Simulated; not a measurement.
## Structure optimisation: scandium, omega (AlB2-type)

Computed with an electronic-structure code, DFT, r2SCAN, plane waves (500 eV) with PAW, scalar-relativistic. The PAW files were generated under PBE, with cores re-solved for the functional.

k-point mesh 7×7×10, Fermi-Dirac smearing 0.05 eV, starting moments 1.00 ×3 μB. Cell and atoms relax.

Starting structure:

```cif
data_structure
_symmetry_space_group_name_H-M 'P 1'
_symmetry_Int_Tables_number 1
_cell_length_a 5.2084
_cell_length_b 5.2084
_cell_length_c 3.1927
_cell_angle_alpha 90.000
_cell_angle_beta 90.000
_cell_angle_gamma 120.000
_cell_volume 75.01
loop_
_atom_site_label
_atom_site_type_symbol
_atom_site_fract_x
_atom_site_fract_y
_atom_site_fract_z
_atom_site_occupancy
Sc1 Sc 0.00000 0.00000 0.00000 1
Sc2 Sc 0.33333 0.66667 0.50000 1
Sc3 Sc 0.66667 0.33333 0.50000 1
```

**Question.** What cell does the relaxation end in?

**Answer.** P6/mmm (spin ignored) with a = 5.213 Å, c = 3.155 Å (c/a = 0.605); 24.75 Å³ per atom against 25.00 at the start (-1.0 %).

**Question.** How much energy does the relaxation gain?

**Answer.** 1.4 meV per atom.

**Question.** Which magnetic state does it end in?

**Answer.** ferromagnetic, net 0.57 μB per atom; moments 0.43, 0.26 ×2 μB.

Run time: the r2SCAN relaxation behind this (3 atoms in its input) took 32 s (wall time) on 2 threads of Intel Xeon Platinum 8488C (Sapphire Rapids), with a peak memory of 0.69 GiB. Command: `dft run input.yaml --threads 2 --pin off --max-ram 6144MiB --backend cpu --events-out ev --progress --plain --runs-dir out`. The host was shared, so the time is rough. The program was a development build.
